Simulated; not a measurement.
A plane-wave run on TiFeO$_{3}$

Input file of the program:

```yaml
crystal:
  lattice:
    - [2.21195965, -1.6308002, -4.06393682]
    - [0.0, 2.74813795, -4.06393682]
    - [3.22843482, 1.6308002, 4.06393682]
  atoms:
    - { symbol: Fe, position: [0.342, 0.342, 0.026] }
    - { symbol: Fe, position: [0.658, 0.658, 0.974] }
    - { symbol: Ti, position: [0.156, 0.156, 0.468] }
    - { symbol: Ti, position: [0.844, 0.844, 0.532] }
    - { symbol: O, position: [0.54, 0.97, 0.77] }
    - { symbol: O, position: [0.26, 0.54, 0.77] }
    - { symbol: O, position: [0.97, 0.26, 0.77] }
    - { symbol: O, position: [0.46, 0.03, 0.23] }
    - { symbol: O, position: [0.74, 0.46, 0.23] }
    - { symbol: O, position: [0.03, 0.74, 0.23] }
  symmetry: { tolerance: 0.0003 }
kpoints:
  mp_grid: { grid: [6, 6, 6], shift: [0, 0, 0] }
  band_path:
    path:
      - [0.0, 0.0, 0.0]
      - [0.0, 0.0, -0.5]
      - [0.27135946, -0.27135946, -0.5]
      - [0.45728108, -0.27135946, -0.22864054]
      - [0.0, -0.5, 0.0]
      - [0.0, 0.0, 0.0]
      - [0.36432027, -0.36432027, 0.0]
      - [0.36432027, -0.27135946, -0.36432027]
      - [0.5, 0.0, -0.5]
      - [0.0, 0.0, 0.0]
    npoints: 6
magnetization:
  spin_polarized: false
scf:
  occupations: { method: fermi_dirac }
  lower_state_search: "off"
  max_iter: 200
hamiltonian:
  pseudopotentials: { kind: paw }
  xc: r2scan
basis:
  ecutwfc: 500
  fft_grid_basis: typed
output:
  forces: true
  stress: true
  eigenvalues: true
  bader: true
  populations: true
  elf: true
  write_potential: true
  volumetric_format: npy
  dos:
    e_range: [-12, 8]
    de: 0.05
    projected: { site_lists: { Fe: [Fe], O: [O], Ti: [Ti] } }
checkpoint:
  read: saved_state
```

The run starts from an earlier solution of this cell. 

Excerpt of what it printed:

```
Free energy (F): -17397.8563 eV
Harris-Foulkes:  -17397.8563 eV  (|F-HF|=1.85e-9)
Internal energy: -17397.7180 eV  (E = F + TS)
E sigma→0 (E₀):  -17397.7871 eV
Entropy (-TS):   -0.1383 eV (-13.832 meV/atom)
Fermi energy:    13.0986 eV
--- Per-component energies (eV) ---
  E_band       = -962.6251
  E_kinetic    = 2309.4560
  E_local      = -9146.6870  (includes V_loc(G=0)·N_el)
  E_nonlocal   = 740.5541
  E_hartree    = 3750.0211
  E_xc         = -855.4451
  E_vxc        = -1237.4732  (∫ρ·V_xc dr)
  E_paw        = -5824.5183  (= ΣΔE_a)
  E_vpaw       = -1210.1484  (= ΣTr[D̂ρ^β])
  E_aug_tail   = 0.0070  (compensation charges beyond the density's cutoff)
  E_vtau       = 81.6243  (kinetic-family band-sum trace: ∫τ·v_τ [+ j·A + Jᵃ·Aᵃ] dr)
  E_ewald      = -8369.8283
  E_core_change = -1.2775  (= ΣΔE_core)
  E_smearing   = -0.1383  (= −TS)
--- Forces (eV/Å), atoms counted from 1 ---
  atom   1  Fe     0.8467     0.4277     0.2892
  atom   2  Fe    -0.8467    -0.4277    -0.2892
  atom   3  Ti    -0.9958    -0.5030    -0.3402
  atom   4  Ti     0.9958     0.5030     0.3402
  atom   5  O     -0.2110    -2.8234    -1.0890
  atom   6  O     -1.7850     1.0539    -2.2148
  atom   7  O     -2.3977    -0.4499     1.8029
  atom   8  O      0.2110     2.8234     1.0890
  atom   9  O      1.7850    -1.0539     2.2148
  atom  10  O      2.3977     0.4499    -1.8029
--- Stress (GPa, compression-positive) ---
       -4.1848      -6.7674      -4.5765
       -6.7676       5.7941      -2.3114
       -4.5762      -2.3119       7.6494
  P = ⅓ Tr σ = 3.0862 GPa (30.862 kbar)
--- Löwdin populations: 10 sites ---
  site symbol       q [e]
     0     Fe     15.0367
     1     Fe     15.0367
     2     Ti     10.7099
     3     Ti     10.7099
     4      O      6.6974
     5      O      6.6974
     6      O      6.6974
     7      O      6.6974
     8      O      6.6974
     9      O      6.6974
  spilling = 0.0035 (of n_electrons = 92.0000)
```

Absolute energies hang on the potentials; compare differences alone.

Origin: a known structure type with other elements, at an estimated volume, so it need not be a known compound. Caveats: no spin polarisation, so a magnetic state may lie lower; atoms or cell far from equilibrium.

Run time: the run behind this (10 atoms in its input) needed 2.6 min (wall time) on one thread (processor not recorded). The program was a development build.
